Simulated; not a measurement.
**Ca started on a Mg site and Ca started on a Mg site, 5.16 Å apart on the ideal sites in rocksalt MgO, 64 atoms, charge 0**

All numbers come from an electronic-structure code (PAW, plane waves, no spin–orbit coupling) at the single k point (¼, ¼, ¼) without its symmetry partners. The atoms were relaxed with PBEsol in a fixed cell; other functionals are single points on those atoms unless said otherwise. The valence top and gap of the host come from its small cell on a dense mesh, with the band extrema sought between the mesh points, lined up by the mean potential, PBEsol gap 4.62 eV, HSE06 gap 6.46 eV.

Relaxed structure:

```
O Mg Ca
1.0
     8.42881    0.00000    0.00000
     0.00000    8.42881    0.00000
     0.00000    0.00000    8.42881
O Mg Ca
32 30 2
Direct
  0.24889 0.98819 0.99990
  0.24745 0.99826 0.49988
  0.24690 0.51229 0.99985
  0.23706 0.50246 0.49989
  0.75001 0.99789 0.99987
  0.75148 0.99935 0.49986
  0.75111 0.50191 0.99984
  0.76116 0.50047 0.49983
  0.98762 0.24948 0.99991
  0.99767 0.24804 0.49988
  0.99730 0.75059 0.99987
  0.99878 0.75207 0.49987
  0.51172 0.24749 0.99985
  0.50188 0.23764 0.49989
  0.50132 0.75169 0.99985
  0.49988 0.76175 0.49983
  0.99959 0.00017 0.24925
  0.99959 0.00017 0.75052
  0.99938 0.49990 0.24780
  0.99935 0.49990 0.75193
  0.49932 0.99995 0.24781
  0.49932 0.99994 0.75193
  0.49902 0.49960 0.23775
  0.49898 0.49956 0.76194
  0.24978 0.25035 0.26198
  0.24979 0.25037 0.73780
  0.24946 0.74999 0.25193
  0.24946 0.75001 0.74780
  0.74941 0.25005 0.25193
  0.74942 0.25005 0.74781
  0.74920 0.74978 0.25047
  0.74918 0.74977 0.74922
  0.99679 0.99736 0.99988
  0.99915 0.99974 0.49987
  0.99677 0.50288 0.99987
  0.99904 0.50033 0.49987
  0.50231 0.99735 0.99987
  0.49974 0.99963 0.49986
  0.50236 0.50293 0.99984
  0.24641 0.24700 0.49989
  0.24904 0.75030 0.99985
  0.24648 0.75259 0.49986
  0.74974 0.24961 0.99987
  0.75201 0.24707 0.49986
  0.74962 0.75021 0.99986
  0.75200 0.75258 0.49984
  0.24921 0.99729 0.25233
  0.24921 0.99730 0.74741
  0.24636 0.50299 0.24986
  0.24639 0.50297 0.74986
  0.74975 0.99962 0.24986
  0.74973 0.99963 0.74986
  0.75207 0.50016 0.24739
  0.75206 0.50016 0.75231
  0.99672 0.24978 0.25234
  0.99671 0.24980 0.74742
  0.99904 0.75034 0.24986
  0.99904 0.75032 0.74987
  0.50240 0.24695 0.24987
  0.50240 0.24696 0.74987
  0.49957 0.75265 0.24739
  0.49957 0.75265 0.75231
  0.49919 0.49978 0.49984
  0.24959 0.25017 0.99988
```

Chemical potentials μ are those of reference phases of the elements at zero temperature by the same functional (the usual solids, diamond for C, grey Sn, and the molecules H2, N2, O2, F2, Cl2, Br2 and S8).

```tsv
functional	E(defect) − E(host) − Σ nμ + q·E_VBM (eV)	monopole (eV)	alignment (eV)	formation energy at E_F = VBM (eV)	moment (μB)	wall time, shared host
PBEsol	0.76	0.00	0.00	0.76	0 (no spin)	25 s on 7 threads of Neoverse-V2 (relaxation)
HSE06	1.22	0.00	0.00	1.22	0 (no spin)	3.2 min on 7 threads of Neoverse-V2
```

HSE06 one-electron levels near the gap (the ten most localised at most), from the host's valence top:

```
level (eV)  spin  filling  atoms sharing it  element of the atom with most weight
     -0.05  both     2.00              35.8                                spread
     -0.05  both     2.00              36.2                                spread
```

All elements are taken at their own reference at once; growth conditions shift these energies, within the limits that competing phases set.

One k point and a cell of this size can leave errors of several tenths of an eV in such numbers.
